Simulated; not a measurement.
These are results of an electronic-structure code, DFT PBE, scalar-relativistic, plane waves, PAW, not measurements. Settings: cutoff 420 eV, Γ-centred meshes spaced at most about 0.3 Å⁻¹, and about 0.25 Å⁻¹ or finer for metals (2π included), Gaussian smearing. Spin is collinear in cells that carry moments; the others ran without spin or lost their moments.

Each guess is relaxed in cell and atoms at zero pressure, on a coarse mesh first where it starts far from rest and then on a converged one. The steps can't lower the symmetry of the start, but it can rise. Energies are static (0 K, no zero-point motion).

Two unrelaxed guesses for BeZn₂S₂O:

A.

```yaml
crystal:
  lattice:
    - [-1.95935, 1.95935, 5.42143]
    - [1.95935, -1.95935, 5.42143]
    - [1.95935, 1.95935, -5.42143]
  atoms:
    - { symbol: Be, position: [0.00000, 0.00000, 0.00000] }
    - { symbol: Zn, position: [0.36218, 0.36218, 0.00000] }
    - { symbol: Zn, position: [0.63782, 0.63782, 0.00000] }
    - { symbol: S, position: [0.75000, 0.25000, 0.50000] }
    - { symbol: S, position: [0.25000, 0.75000, 0.50000] }
    - { symbol: O, position: [0.50000, 0.50000, 0.00000] }
```

B.

```yaml
crystal:
  lattice:
    - [5.79786, 0.00000, 0.00000]
    - [-2.89893, 5.02109, 0.00000]
    - [0.00000, 0.00000, 7.82172]
  atoms:
    - { symbol: Be, position: [0.00000, 0.00000, 0.60159] }
    - { symbol: Be, position: [0.00000, 0.00000, 0.39841] }
    - { symbol: Zn, position: [0.33333, 0.66667, 0.67891] }
    - { symbol: Zn, position: [0.66667, 0.33333, 0.67891] }
    - { symbol: Zn, position: [0.66667, 0.33333, 0.32109] }
    - { symbol: Zn, position: [0.33333, 0.66667, 0.32109] }
    - { symbol: S, position: [0.50000, 0.00000, 0.50000] }
    - { symbol: S, position: [0.00000, 0.50000, 0.50000] }
    - { symbol: S, position: [0.50000, 0.50000, 0.50000] }
    - { symbol: S, position: [0.00000, 0.00000, 0.00000] }
    - { symbol: O, position: [0.00000, 0.00000, 0.23162] }
    - { symbol: O, position: [0.00000, 0.00000, 0.76838] }
```

Problem. Which guess leads to the lower structure, and by how much?

Solution. B ends lower, by 105 meV/atom. A: I4/mmm at 13.9 Å³/atom → I4/mmm at 18.6 Å³/atom; B: P6/mmm at 19.0 Å³/atom → P6/mmm at 31.4 Å³/atom. The shortest distance is 1.87 Å (Zn–O) in the end of A and 1.45 Å (Be–O) in the end of B. End of A. Conventional cell: a = 4.277 Å, c = 12.171 Å. Around Be lie 4 O at 3.02 Å (long contacts); around Zn lie 1 O at 1.87 Å and 4 S at 2.44 Å; S has 4 Zn at 2.44 Å; around O lie 2 Zn at 1.87 Å and 4 Be at 3.02 Å. End of B. Conventional cell: a = 7.212 Å, c = 8.363 Å. Around Be lies 1 O at 1.45 Å; Zn is surrounded by 3 S at 2.44 Å and 1 Zn at 2.55 Å; around S on a site of symmetry mmm lie 4 Zn at 2.44 Å; around O lie 1 Be at 1.45 Å and 1 S at 1.73 Å; 1 more site not described.

Ends held by symmetry can be saddle points. Neither end is the lowest form computed: that has space group P4/mmm (No. 123) and lies 300 meV/atom below the better end. Even the lowest of the cells shown lies +0.08 eV/atom against the elements. Weakly bound directions are ill-defined at this level, which has no dispersion term (P6/mmm), and this can change margins and order among such cells. The magnetic state reached may not be the lowest. Some types were kept out of the candidates beforehand, so the set may lack a known form.
